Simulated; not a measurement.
## Optical constants of CdHg

All numbers below come from an electronic-structure code, DFT PBEsol, scalar-relativistic, plane waves, PAW. Settings: 420 eV plane-wave cutoff, Γ-centred 14×14×10 mesh, Fermi-Dirac smearing of 0.15 eV. No spin polarisation.

The cell, relaxed at this level:
```xyz
2
Lattice="3.1720 0.0000 0.0000 0.0000 3.1720 0.0000 0.0000 0.0000 4.3057" Properties=species:S:1:pos:R:3 pbc="T T T"
Cd    1.5860    1.5860    2.1528
Hg    0.0000    0.0000    0.0000
```

The cell was built by swapping an element in a database structure (itself possibly hypothetical) and relaxing; it need not be the stable form of this composition. In a metal these results depend on the k mesh and the smearing. Spin–orbit coupling is left out, which matters for heavy elements.

Independent-particle response (no local fields, no excitons) on a 22×22×16 mesh, broadened by 0.1 eV; the Drude term is undamped and its weight carries the smearing above, which sets much of it in a semimetal. The run couldn't bound its error over part or most of this range, so small peaks and near ties are unsure. Light polarised along z. ε₁ lacks the small share of bands above those solved.

Problem. Tabulate n, κ, the reflectivity and the absorption coefficient against photon energy.

Solution.
```tsv
E (eV)	n	κ	R	α (10⁵ cm⁻¹)
0.1	0.03	92.47	1.00	9.37
0.6	1.87	13.07	0.96	7.95
1.1	2.41	10.16	0.92	11.33
1.6	1.17	7.05	0.91	11.44
2.1	1.06	5.49	0.88	11.68
2.6	0.59	4.52	0.90	11.91
3.1	0.40	3.71	0.90	11.66
3.6	0.30	3.10	0.89	11.30
4.1	0.26	2.62	0.88	10.88
4.6	0.23	2.23	0.86	10.41
5.1	0.21	1.90	0.83	9.80
5.6	0.21	1.58	0.79	8.99
6.1	0.24	1.26	0.70	7.77
6.6	0.42	0.91	0.41	6.06
7.1	0.72	0.83	0.21	5.97
7.6	0.82	0.88	0.20	6.76
8.1	0.88	0.88	0.18	7.22
8.6	0.86	0.92	0.20	8.01
9.1	0.82	0.84	0.18	7.76
9.6	0.86	0.77	0.15	7.46
10.1	0.89	0.76	0.14	7.79
10.6	0.88	0.74	0.14	7.91
11.1	0.88	0.69	0.12	7.75
11.6	0.91	0.65	0.11	7.61
```

Problem. Where is the highest local maximum of ε₂ between 0.3 and 12 eV?

Solution. At 0.9 eV, where ε₂ = 91.3.

Run time: the run behind this (2 atoms in its input, 2 SCF iterations) took 4.9 min of wall time on one thread (processor not recorded). The program was a development build.
